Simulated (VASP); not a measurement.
**HgO in VASP 6.6.1, relaxation**

INCAR

```
LASPH = .TRUE.
EDIFF = 1E-7
NELM = 55
IBRION = 2
ISPIN = 2
LCHARG = .FALSE.
LREAL = .FALSE.
MAGMOM = 0.5 0.5
NSW = 40
EDIFFG = -5E-3
ISIF = 3
LWAVE = .FALSE.
SIGMA = 0.02
ENCUT = 600
ISMEAR = -1
GGA = CA
NBANDS = 16
PREC = Accurate
```

KPOINTS

```
KPOINTS created by Atomic Simulation Environment
0
Gamma
8 8 8
0 0 0
```

POSCAR

```
Hg O
 1.0000000000000000
     0.0000000000000000    2.4606982793816510    2.4606982793816510
     2.4606982793816510    0.0000000000000000    2.4606982793816510
     2.4606982793816510    2.4606982793816510   -0.0000000000000000
 Hg  O
   1   1
Cartesian
  0.0000000000000000 -0.0000000000000000  0.0000000000000000
  2.4606982793816510  2.4606982793816510  2.4606982793816510
```

The recommended LDA PAW datasets give the neutral cell 18 valence electrons.

Command

```
mpirun -np 1 vasp_std
```

Task: Predict the outcome of this run.

Result: It converged. Results: relaxed cell vector lengths 3.392, 3.392, 3.392 Å; relaxed cell volume 27.60 Å³; magnetic moment of the cell 0.00 μB.

OSZICAR

```
N       E                     dE             d eps       ncg     rms          rms(c)
DAV:   1     0.129655887454E+03    0.12966E+03   -0.10295E+04  1888   0.121E+03
DAV:   2    -0.445364627187E+01   -0.13411E+03   -0.12111E+03  2008   0.291E+02
DAV:   3    -0.841797627615E+01   -0.39643E+01   -0.39465E+01  2376   0.548E+01
DAV:   4    -0.842835097640E+01   -0.10375E-01   -0.10374E-01  2248   0.276E+00
DAV:   5    -0.842837913590E+01   -0.28159E-04   -0.28159E-04  2448   0.127E-01    0.104E+01
DAV:   6    -0.719232260974E+01    0.12361E+01   -0.40752E+00  2408   0.338E+01    0.938E+00
DAV:   7    -0.705623281312E+01    0.13609E+00   -0.83793E-01  1912   0.901E+00    0.483E+00
DAV:   8    -0.703217708666E+01    0.24056E-01   -0.19081E-01  1912   0.354E+00    0.787E-01
DAV:   9    -0.702572109260E+01    0.64560E-02   -0.10295E-02  2328   0.101E+00    0.226E-01
DAV:  10    -0.702545354493E+01    0.26755E-03   -0.15787E-03  1976   0.326E-01    0.120E-01
...
DAV:   6    -0.709606191767E+01   -0.61052E-08   -0.22175E-07  1648   0.441E-03
   5 F= -.70960619E+01 E0= -.70952591E+01  d E =-.670257E-05  mag=    -0.0000
       N       E                     dE             d eps       ncg     rms          rms(c)
DAV:   1    -0.709616162725E+01   -0.99716E-04   -0.16570E-03  2048   0.493E-01    0.689E-02
DAV:   2    -0.709607834349E+01    0.83284E-04   -0.17982E-04  2048   0.154E-01    0.228E-02
DAV:   3    -0.709607054717E+01    0.77963E-05   -0.15258E-05  2136   0.693E-02    0.282E-02
DAV:   4    -0.709606975599E+01    0.79118E-06   -0.18991E-06  2016   0.124E-02    0.176E-02
DAV:   5    -0.709606942701E+01    0.32898E-06   -0.18073E-07  1952   0.559E-03    0.126E-03
DAV:   6    -0.709606942644E+01    0.56457E-09   -0.37805E-08   928   0.184E-03
   6 F= -.70960694E+01 E0= -.70952652E+01  d E =-.142113E-04  mag=     0.0000
```

```
ionic step  ΔE (meV/atom)  volume (Å³)  largest force (eV/Å)  pressure (GPa)  electronic steps
         1            0.0        29.80                 0.000           -9.52                15
         2          -15.1        26.14                 0.000            9.36                10
         3          -35.4        27.61                 0.000           -0.09                10
         4          -35.4        27.57                 0.000            0.16                 6
         5          -35.4        27.62                 0.000           -0.11                 6
         6          -35.4        27.60                 0.000            0.00                 6
```

On sound settings the LDA relaxation ends at 27.60 Å³.

Cost: the VASP run behind this (2 atoms in its input) took 1.8 min on one MPI rank of Intel Xeon Platinum 8488C. The host was shared, so the time is rough.
